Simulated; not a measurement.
**RbVCl$_{3}$: which magnetic state is lowest?**

Theory: DFT PBE+U, scalar-relativistic, plane waves, PAW.

```
CELL_PARAMETERS angstrom
5.02515 0.00000 0.00000
0.00000 5.02515 0.00000
0.00000 0.00000 5.02515
ATOMIC_POSITIONS crystal
Rb 0.00000 0.00000 0.00000
V 0.50000 0.50000 0.50000
Cl 0.50000 0.50000 0.00000
Cl 0.50000 0.00000 0.50000
Cl 0.00000 0.50000 0.50000
```

The plane-wave cutoff is 420 eV. The Γ-centred k-mesh is 8×8×8. The occupation rule is Gaussian smearing, 0.05 eV. The U_eff on Löwdin-orthogonalised atomic d orbitals is V 7 eV, the list of starting moments (μB, in atom order) is 0 3 0 0 0 and the check for lower electronic states after the SCF is on.

All runs keep this geometry, which isn't relaxed for the lowest state (largest force there 0.000 eV/Å, pressure 3.1 GPa) and needn't be a stable compound; relaxing each order can shift differences of a few meV. A propagation vector, in units of the reciprocal vectors, doubles the cell, which takes an equally dense mesh. Site moments are spin moments in atom-centred spheres that scale with the neighbour distance. The states are those that the runs reached from these starts; a lower one can exist.

Problem. Order the starts by the energy of the state that they reach, lowest first.
A. ferromagnetic
B. antiferromagnetic, doubled cell, propagation vector (1/2, 1/2, 1/2)

Solution. B (0.00 meV/atom), A (4.36 meV/atom).

```tsv
start	ends	energy above lowest (meV/atom)	site moments (μB)	gap on mesh (eV)	P (GPa)
ferromagnetic	ferromagnetic	4.36	V +2.54	4.94	3.2
antiferromagnetic, doubled cell, propagation vector (1/2, 1/2, 1/2)	antiferromagnetic	0.00	V +2.55, V -2.55	5.22	3.1
```

Symmetry holds off the tilts and polar distortions that many cubic perovskites undergo.

Cost: 2 runs of about 3.6 core-minutes in all, on Arm Neoverse V1 (shared hosts).